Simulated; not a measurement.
A strain series on YN (zincblende): uniaxial along [111], other directions held

Zincblende YN, relaxed with r2SCAN, then strained (uniaxial along [111], other directions held; changes of length per length, axes as in the cell below) with the atoms relaxed again within the symmetry that is left. Space group F-43m (No. 216), cubic; conventional cell a = 5.267 Å, 18.27 Å³ an atom. Y has 4 N at 2.28 Å; N has 4 Y at 2.28 Å. No spin polarisation and no zero-point or thermal motion; the cell was built from a prototype and may be hypothetical.

```
CELL_PARAMETERS angstrom
0.00000 2.63372 2.63372
2.63372 0.00000 2.63372
2.63372 2.63372 0.00000
ATOMIC_POSITIONS crystal
Y 0.00000 0.00000 0.00000
N 0.25000 0.25000 0.25000
```

Gaps are the least over each mesh (PBE 8×8×8, r2SCAN 8×8×8, HSE06 6×6×6 when unstrained) and the special points, which keep their unstrained names; stress is the change from the unstrained cell, compression positive.

| strain (%) | gap, PBE (eV) | gap, r2SCAN (eV) | gap, HSE06 (eV) | edges, HSE06 | stress along the strain, r2SCAN (GPa) | energy rise, r2SCAN (meV/atom) |
| --- | --- | --- | --- | --- | --- | --- |
| -5.46 | 2.209 | 2.611 | 3.203 | W → Γ | +10.47 | 32.7 |
| 0.0 | 2.075 | 2.508 | 3.055 | W → Γ | 0.00 | 0.0 |
| +2.38 | 2.013 | 2.444 | 2.986 | W → Γ | -4.52 | 6.2 |
| +4.23 | 1.964 | 2.394 | 2.930 | W → Γ | -7.87 | 19.3 |
| +4.89 | 1.946 | 2.375 | 2.910 | W → Γ | -9.01 | 25.6 |

Between zero and the nearest strains the slope of the HSE06 gap against strain is -0.027 eV per percent for negative and -0.029 for positive strain. With r2SCAN the edges change from W (direct) to W → Γ (indirect) between -5.46 and 0.0 %.

The meshes of the hybrids are coarse, so their gaps aren't converged to the digits shown.

Wall-clock times with 2 atoms in the input: PBE single point (5 runs), 0.83 to 1.8 s each; r2SCAN single point (5 runs), 1.6 to 4 s each; HSE06 single point (5 runs), 17 to 52 s each. They ran on 2 to 4 threads (processor not recorded). This isn't a like-for-like benchmark. The program was a development build.
